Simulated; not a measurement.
A set of 12 reactions (ligand exchange), with CCSD(T)/CBS values in kJ/mol:

```tsv
reaction	ΔE
`C=[C](F)[SnH2][CH3]` + `N=CO` → `[CH3][SnH2][O]C=N` + `C=CF`	-41.8
`C[O][Ge]([OH])([SiH3])[Cl]` + `C=C[Si](N)(O)F` → `C=C[Si](N)(F)O[SiH3]` + `C[O][GeH]([OH])[Cl]`	-81.7
`F[SiH]1CB1[SiH3]` + `N=C(N)O` → `N=C(N)O[SiH3]` + `F[SiH]1BC1`	-62.1
`[BH2][Al]([SiH3])[O][SiH3]` + `[AsH3]` → `B[AsH2]` + `[SiH3][O][AlH][SiH3]`	-54.1
`[SiH3]/C=C/Br` + `C=C(O)F` → `C=C(F)O[SiH3]` + `C=CBr`	-79.2
`[SiH3][SiH2]S` + NH₃ → `N[SiH2][SiH3]` + H₂S	18.7
`C#C[SiH](Cl)Cl` + `[NH2][GeH2][Cl]` → `[Cl][GeH2][NH][SiH](Cl)Cl` + `C#C`	-38.3
`[F][Sc]([F])[O][SiH3]` + `NCS` → `[SiH3]NCS` + `[OH][Sc]([F])[F]`	62.0
`[SiH3]BCl` + `OCC(F)(F)F` → `FC(F)(F)COBCl` + SiH₄	-155.4
`C=C(Cl)[SiH2]S` + `O[SiH2][SiH3]` → `[SiH3][SiH2]O[SiH2]S` + `C=CCl`	-113.1
`N[SiH2]N[SiH2]Cl` + `CNC(C)C` → `CC(C)N(C)[SiH2]Cl` + `N[SiH2]N`	7.1
`C[C](O)([AlH2])[SiH3]` + `[AlH2][SH]` → `[AlH2][S][AlH2]` + `CC(O)[SiH3]`	-145.6
```

Calculated with an electronic-structure code (gas phase, PBE0-D4/def2-TZVP geometries, no zero-point term in ΔE). CCSD(T)/CBS adds triple-zeta CCSD(T) − MP2 to the extrapolated MP2 energy (def2 sets, frozen cores). This one scheme is used for every species. DFT in def2-TZVPP. B3LYP here is the variant with VWN-RPA as its local correlation; programs differ in this. def2 core potentials past Kr. For As, Br, Ge, Sc, Sn outer-core shells are correlated without core-valence functions, which leaves a few kJ/mol of doubt a bond. Scalar relativity is left out up to krypton. One conformer a species, not always the lowest.

Problem. Give the mean, mean absolute and largest difference (level minus CCSD(T)/CBS, kJ/mol) for: PBE-D4, r2SCAN-D4, PBE0-D4, B3LYP-D4, ωB97X-V, B2PLYP, PBE, PBE0, B3LYP, CCSD/def2-TZVPP, CCSD(T)/def2-TZVPP, HF/def2-QZVPP, SCS-MP2/def2-QZVPP, CCSD/CBS(def2). (Estimate.)

Solution. The calculation gave: 
```tsv
level	mean	mean absolute	largest
PBE-D4	8.7	10.9	25.3
r2SCAN-D4	1.7	3.0	7.0
PBE0-D4	5.4	6.8	15.0
B3LYP-D4	-0.7	3.0	-6.5
ωB97X-V	0.0	1.8	-4.5
B2PLYP	-1.1	2.9	7.8
PBE	9.8	11.2	24.7
PBE0	6.4	7.2	15.2
B3LYP	0.9	3.2	12.8
CCSD/def2-TZVPP	-1.2	2.8	-5.4
CCSD(T)/def2-TZVPP	0.0	1.8	-4.0
HF/def2-QZVPP	-9.6	15.2	-34.9
SCS-MP2/def2-QZVPP	-3.3	4.0	-11.5
CCSD/CBS(def2)	-1.2	2.1	-4.5
```

The largest T1 diagnostic in the set is 0.017, for `[OH][Sc]([F])[F]` (customary mark 0.02).

CCSD(T)/CBS is a level of theory with its own doubt, and the functionals carry their triple-zeta basis error, so these figures describe this set and don't rank the functionals.

Wall times of runs on species here (3 to 19 atoms): PBE-D4/def2-TZVPP single point (48 runs), 0.2 to 6.5 s each on 2 to 4 threads, plus one NVIDIA H100 GPU for 5 of the runs; r2SCAN-D4/def2-TZVPP single point (48 runs), 0.45 to 13 s each on 2 to 4 threads, plus one NVIDIA H100 GPU for 5 of the runs; MP2/def2-QZVPP single point (37 runs), 3.8 s to 2.5 min each on 2 to 4 threads, plus one NVIDIA H100 GPU for 5 of the runs; PBE0-D4/def2-TZVP vibrational analysis (32 runs), 2.9 s to 4.8 min each on 2 to 4 threads. They ran on various AMD EPYC, Arm Neoverse and Intel Xeon processors (where recorded). Some hosts and some GPUs were shared, and the program was a development build.
